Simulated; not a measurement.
Theory: DFT PBE, scalar-relativistic, plane waves, PAW. All cells share a 420 eV cutoff and Γ-centred k meshes spaced about 0.3 Å⁻¹ or finer (0.25 for metals, 2π included). No spin polarisation in the final relaxations.

Temperature and zero-point effects are left out. All come from trial cells, and lower structures may exist.

Task: These unrelaxed guesses for Hg2O are each relaxed within their symmetry. Order them by the energy at which they end, lowest first.
A.

```
CELL_PARAMETERS angstrom
2.37407 -3.50840 0.00000
2.37407 3.50840 0.00000
0.00000 0.00000 7.53875
ATOMIC_POSITIONS crystal
Hg 0.00654 0.99346 0.30878
Hg 0.99346 0.00654 0.80878
Hg 0.39400 0.60599 0.06465
Hg 0.60599 0.39400 0.56465
O 0.21671 0.78329 0.56382
O 0.78329 0.21671 0.06382
```

B.

```
CELL_PARAMETERS angstrom
0.00000 4.95059 5.24232
2.40253 0.00000 5.24232
2.40253 4.95059 0.00000
ATOMIC_POSITIONS crystal
Hg 0.64538 0.14979 0.85021
Hg 0.14979 0.64538 0.35462
Hg 0.35462 0.85021 0.14979
Hg 0.85021 0.35462 0.64538
O 0.75000 0.75000 0.75000
O 0.25000 0.25000 0.25000
```

C.

```
CELL_PARAMETERS angstrom
3.50095 0.00000 0.00000
0.39654 4.60161 0.00000
1.65932 2.02335 4.55135
ATOMIC_POSITIONS crystal
Hg 0.69824 0.29406 0.42132
Hg 0.04084 0.55454 0.58161
O 0.22204 0.89969 0.61875
```

Result: C (ends in C2, 0 meV/atom), A (ends in Cmcm, 14 meV/atom), B (ends in Fmmm, 78 meV/atom).

For metals, differences of a few meV/atom aren't resolved. Weakly bound directions are ill-defined at this level, which has no dispersion term (C2, Cmcm, Fmmm), and this can change margins and order among such cells. Spin–orbit coupling, which can matter for Hg, is left out. With atoms moved at random, C2 came back. Without a clear test, and held by symmetry: Cmcm and Fmmm. Some types were kept out of the candidates beforehand, so the set may lack a known form.

Time and hardware: 6 of the runs behind this (inputs of 3 to 6 atoms; 2 unconverged or failed) lasted 62 s to 15 min of wall time each (median 1.8 min), on one thread of Arm Neoverse V1. Launch command: `dft run input.yaml --threads 1 --pin off --max-ram 2560MiB --backend cpu --events-out ev --progress --plain --runs-dir out`. The hosts were shared, so the times are rough. The program was a development build.
